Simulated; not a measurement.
YbP, relaxed from a PbO-type start to space group P4/mmm (read at 0.02 Å)

Computed with an electronic-structure code (plane waves, PAW, 420 eV cutoff): PBE+U (U_eff = 6 eV on Yb 4f), scalar-relativistic, collinear spin, Γ-centred 4×4×6 mesh, 0.05 eV Gaussian smearing. The datasets are the program's generated set soft_2.

```
Yb P
1.0
     5.23627    0.00000    0.00000
     0.00000    5.23627    0.00000
     0.00000    0.00000    3.09560
Yb P
2 2
Cartesian
  2.6181 0.0000 1.5473
  0.0000 2.6181 1.5483
  0.0000 0.0000 0.0000
  2.6181 2.6181 0.0000
```

The start was a prototype's sites filled with these elements. The Crystallography Open Database lists the compound in space group Fm-3m (rock salt), so this is a trial structure.

Starting moments: Yb 0.05 μB on each such atom, all parallel.

The open shells were started in several ways at this geometry:
- carried from the relaxation
- from atoms, symmetry kept, no search for lower states
- from atoms, default search
- from atoms, wider search

Do they end in different states?

No. All 4 end within 0.5 meV/atom, with a gap of zero (metallic), spin moments none and occupations Yb1 up: 0.98 0.99 0.99 0.99 1.00 1.00 1.00; Yb1 down: 0.98 0.99 0.99 0.99 1.00 1.00 1.00; Yb2 up: 0.98 0.99 0.99 0.99 1.00 1.00 1.00; Yb2 down: 0.98 0.99 0.99 0.99 1.00 1.00 1.00.

Scalar-relativistic only: spin–orbit splittings of the heavy atoms' levels are missing. The run wasn't fully tested for a lower electronic state. The run holds 0.9 f electrons more on Yb than the trivalent ion has, so it is divalent here. In such compounds it is trivalent as a rule, so this state is likely an artefact, and the extra f charge swells the ion. The k-mesh is coarse, so small energy differences aren't converged.

Cost: 5 of the runs behind this (inputs of 4 atoms) took 7 to 44 s of wall time each (median 32 s), on 2 threads of Arm Neoverse V2. Launch command: `dft run input.yaml --threads 2 --pin off --max-ram 2662MiB --backend cpu --events-out ev --progress --plain --runs-dir out`. The hosts were shared with other jobs. The program was a development build.
